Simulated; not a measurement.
Level of theory: DFT PBE, scalar-relativistic, plane waves, PAW. Settings: cutoff 420 eV, Γ-centred meshes spaced at most about 0.3 Å⁻¹, and about 0.25 Å⁻¹ or finer for metals (2π included), Gaussian smearing. Spin is collinear.

Temperature and zero-point effects are left out.

Question: Order these relaxed structures of Ni₂Pt₃ by energy, lowest first, with the energy over the lowest of them.
A. (parallel moments up to 0.8 μB) Space group R-3m (No. 166), trigonal, a = 2.724 Å, c = 32.775 Å. Around Ni lie 3 Ni at 2.45 Å, 3 Pt at 2.63 Å and 6 Ni at 2.72 Å; Pt on a site of symmetry -3m is surrounded by 12 Pt at 2.72–2.88 Å; around Pt on a site of symmetry 3m lie 3 Ni at 2.63 Å and 9 Pt at 2.72–2.88 Å.
B. (parallel moments up to 0.9 μB) Space group P6_3/mmc (No. 194), hexagonal, a = 2.721 Å, c = 22.006 Å. Around Ni lie 3 Ni at 2.45 Å, 3 Pt at 2.64 Å and 6 Ni at 2.72 Å; Pt on a site of symmetry -6m2 has 6 Pt at 2.72 Å and 6 Pt at 2.91 Å; around Pt on a site of symmetry 3m lie 3 Ni at 2.64 Å, 6 Pt at 2.72 Å and 3 Pt at 2.91 Å.

Answer: A (0 meV/atom), B (41 meV/atom). Counting all near atoms (those within 1.25 times the shortest distance at each site): A has Ni 12, Pt 12; B has Ni 12, Pt 12. Both come from invented guesses. The lowest form computed isn't among them: it has Ni and Pt ordered on hcp sites, space group P-6m2 (No. 187), 14.1 Å³/atom and lies 12 meV/atom below the best shown.

These runs have no spin–orbit coupling, which can matter for Pt. Another magnetic order may lie lower. Cells relaxed within their symmetry can be saddle points. Some candidate types were left out of the draw beforehand, so a known form may be missing.
